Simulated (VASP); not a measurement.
Write the native input for VASP 6.6.1 that does the following.

* Task: single point
* Functional: PBE
* Potentials or basis: VASP PAW PBE potentials, release 64 (Ge_d, Se)
* Cutoff: 520 eV
* k mesh: 18 × 18 × 1
* Occupations: gaussian, width 0.1 eV
* Spin: no spin polarisation
* Dipole correction: yes
* Further INCAR settings: ALGO = Fast; EDIFF = 1e-06; NBANDS = 20

The structure of GeSe2 lies in POSCAR:

```
GeSe2
1.0
    3.5347711042      0.0000000000      0.0000000000
   -1.7673855521      3.0612015728      0.0000000000
    0.0000000000      0.0000000000     31.4790576718
Ge Se
1 2
Direct
    0.6666666667      0.3333333333      0.2700207893
    0.3333333333      0.6666666667      0.3235821025
    0.3333333333      0.6666666667      0.2164594762
```

The cell was built by a generator and needn't be a form met in nature.

The cell isn't the ideal one: species swapped into a sheet of the WSe2 type.

One way to write it, as run:

INCAR

```
PREC = Accurate
ENCUT = 520
EDIFF = 1E-6
ISMEAR = 0
SIGMA = 0.1
LREAL = False
LASPH = True
NELM = 60
ALGO = Fast
ISIF = 2
LWAVE = False
LCHARG = False
LDIPOL = True
IDIPOL = 3
DIPOL = 0.5 0.5 0.270
GGA = PE
NBANDS = 20
```

KPOINTS

```
regular mesh
0
Gamma
  18 18 1
```

Potentials or basis: VASP PAW PBE potentials, release 64 (Ge_d, Se).

The run is started by

```bash
$ cat potpaw_PBE.64/Ge_d/POTCAR potpaw_PBE.64/Se/POTCAR > POTCAR
$ mpirun -np 1 vasp_std > vasp.out
```

It gave:

```json
{
  "Largest force": "0.015 eV/Å",
  "Band gap on the k mesh": "none (metal or under the smearing width)"
}
```

Wall time 3.5 min on 1 thread of Intel(R) Xeon(R) 6975P-C (Granite Rapids) (shared host), peak memory 0.6 GiB.
